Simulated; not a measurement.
Level of theory: DFT PBE, scalar-relativistic, plane waves, PAW. All cells share a 420 eV cutoff and Γ-centred k meshes spaced at most about 0.3 Å⁻¹ (about 0.25 or finer for metals, 2π included). No spin polarisation.

Each guess is relaxed in cell and atoms at zero pressure, on a coarse mesh first where it starts far from rest and then on a converged one. The steps can't lower the symmetry of the start, but it can rise. Energies are static (0 K, no zero-point motion).

Two unrelaxed guesses for CdGaC4N4:

Guess 1.

```cif
data_structure
_symmetry_space_group_name_H-M 'P-43m'
_symmetry_Int_Tables_number 215
_cell_length_a 5.9623
_cell_length_b 5.9623
_cell_length_c 5.9623
_cell_angle_alpha 90.000
_cell_angle_beta 90.000
_cell_angle_gamma 90.000
_cell_volume 211.95
loop_
_atom_site_label
_atom_site_type_symbol
_atom_site_symmetry_multiplicity
_atom_site_Wyckoff_symbol
_atom_site_fract_x
_atom_site_fract_y
_atom_site_fract_z
_atom_site_occupancy
Cd1 Cd 1 b 0.50000 0.50000 0.50000 1
Ga1 Ga 1 a 0.00000 0.00000 0.00000 1
C1 C 4 e 0.18360 0.18360 0.18360 1
N1 N 4 e 0.29689 0.29689 0.29689 1
```

Guess 2.

```cif
data_structure
_symmetry_space_group_name_H-M 'Cmmm'
_symmetry_Int_Tables_number 65
_cell_length_a 7.3023
_cell_length_b 8.1718
_cell_length_c 7.3023
_cell_angle_alpha 90.000
_cell_angle_beta 90.000
_cell_angle_gamma 90.000
_cell_volume 435.75
loop_
_atom_site_label
_atom_site_type_symbol
_atom_site_symmetry_multiplicity
_atom_site_Wyckoff_symbol
_atom_site_fract_x
_atom_site_fract_y
_atom_site_fract_z
_atom_site_occupancy
Cd1 Cd 2 c 0.50000 0.00000 0.50000 1
Ga1 Ga 2 a 0.00000 0.00000 0.00000 1
C1 C 8 o 0.81640 0.00000 0.81640 1
N1 N 8 o 0.70311 0.00000 0.70311 1
```

**Question.** Which guess leads to the lower structure, and by how much?

**Answer.** Guess 1 ends lower, by 75 meV/atom. Guess 1: P-43m at 21.2 Å³/atom → P-43m at 23.3 Å³/atom; Guess 2: Cmmm at 21.8 Å³/atom → Cmmm at 24.0 Å³/atom. The shortest distance is 1.17 Å (C–N) in the end of guess 1 and 1.17 Å (C–N) in the end of guess 2. End of guess 1. Conventional cell: a = 6.156 Å. Around Cd lie 4 N at 2.19 Å; around Ga lie 4 C at 1.97 Å; C has 1 N at 1.17 Å and 1 Ga at 1.97 Å; N has 1 C at 1.17 Å and 1 Cd at 2.19 Å. End of guess 2. Conventional cell: a = 7.661 Å, b = 8.143 Å, c = 7.695 Å. Cd is surrounded by 4 N at 2.23 Å; Ga has 4 C at 2.03 Å; C is surrounded by 1 N at 1.17 Å and 1 Ga at 2.03 Å; around N lie 1 C at 1.17 Å and 1 Cd at 2.23 Å.

Ends held by symmetry can be saddle points. Even the lowest of the cells shown lies +0.52 eV/atom against the elements. Weakly bound directions are ill-defined at this level, which has no dispersion term (Cmmm), and this can change margins and order among such cells. In P-43m, Cmmm an odd number of electrons in the primitive cell allows no gap without spin; a larger cell or a magnetic state could open one. Some candidate types were left out of the draw beforehand, so a known form may be missing.
